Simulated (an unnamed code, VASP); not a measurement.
# Sn: VASP beside the unnamed code

File INCAR:

```
PREC = Accurate ; ENCUT = 600
EDIFF = 1E-7 ; ISMEAR = 0
SIGMA = 0.1 ; LREAL = False
LASPH = True ; NELM = 100
ALGO = Normal ; ISIF = 3
LWAVE = False ; LCHARG = False
GGA = PE ; IBRION = 2
NSW = 90 ; EDIFFG = -0.04
```

KPOINTS

```
Automatic mesh
0
Gamma
  4 4 4
```

POSCAR

```
Sn
1.0
    5.4820452168      0.0000000000      0.0000000000
    0.0000000000      5.4820452168      0.0000000000
    0.0000000000      0.0000000000      5.4820452168
Sn
4
Direct
    0.0300000000      0.0300000000      0.0300000000
    0.4700000000      0.9700000000      0.5300000000
    0.5300000000      0.4700000000      0.9700000000
    0.9700000000      0.5300000000      0.4700000000
```

Input for the unnamed code:

```yaml
crystal:
  lattice:
    - [5.4820452168, 0.0, 0.0]
    - [0.0, 5.4820452168, 0.0]
    - [0.0, 0.0, 5.4820452168]
  atoms:
    - { symbol: Sn, position: [0.03, 0.03, 0.03] }
    - { symbol: Sn, position: [0.47, 0.97, 0.53] }
    - { symbol: Sn, position: [0.53, 0.47, 0.97] }
    - { symbol: Sn, position: [0.97, 0.53, 0.47] }
basis:
  ecutwfc: 420
kpoints:
  mp_grid: { grid: [4, 4, 4] }
hamiltonian:
  xc: pbe
scf:
  occupations: { method: gaussian, width: 0.1 }
  lower_state_search: "off"
output:
  forces: true
  stress: true
  eigenvalues: true
relax:
  adjacent_minimum: "off"
  f_tol: 0.04
  max_steps: 70
  cell: { stress_tol: 0.4 }
```

Alike in both runs: task relaxation of cell and atoms; functional PBE; k mesh 4 × 4 × 4; occupations gaussian, width 0.1 eV; no spin polarisation.

|  | VASP | unnamed code |
| --- | --- | --- |
| version | VASP 6.6.1 | unnamed code |
| potentials or method | VASP PAW PBE potentials, release 64 (Sn_d) | scalar-relativistic, plane waves, PAW |
| plane-wave cutoff (eV) | 600 | 420 |
| valence electrons in the cell | 56 | 56 |

VASP gave:

| Property | Result |
| --- | --- |
| gap on the k mesh at the Fermi level, each at its own relaxed structure (eV) | none |
| relaxed volume (Å³/atom) | 28.19 |
| relaxed cell length with the largest relative difference (Å) | 4.831 |
| energy change over the relaxation (meV/atom) | -422 |

**Question.** What did the unnamed code give for the same quantities?

**Answer.** gap on the k mesh at the Fermi level, each at its own relaxed structure (eV): none; relaxed volume (Å³/atom): 28.10; relaxed cell length with the largest relative difference (Å): 4.826; energy change over the relaxation (meV/atom): -422.

A gap of «none» marks a metal or a gap that the smearing closes.

Caveats: the volume moved by over 15 %.
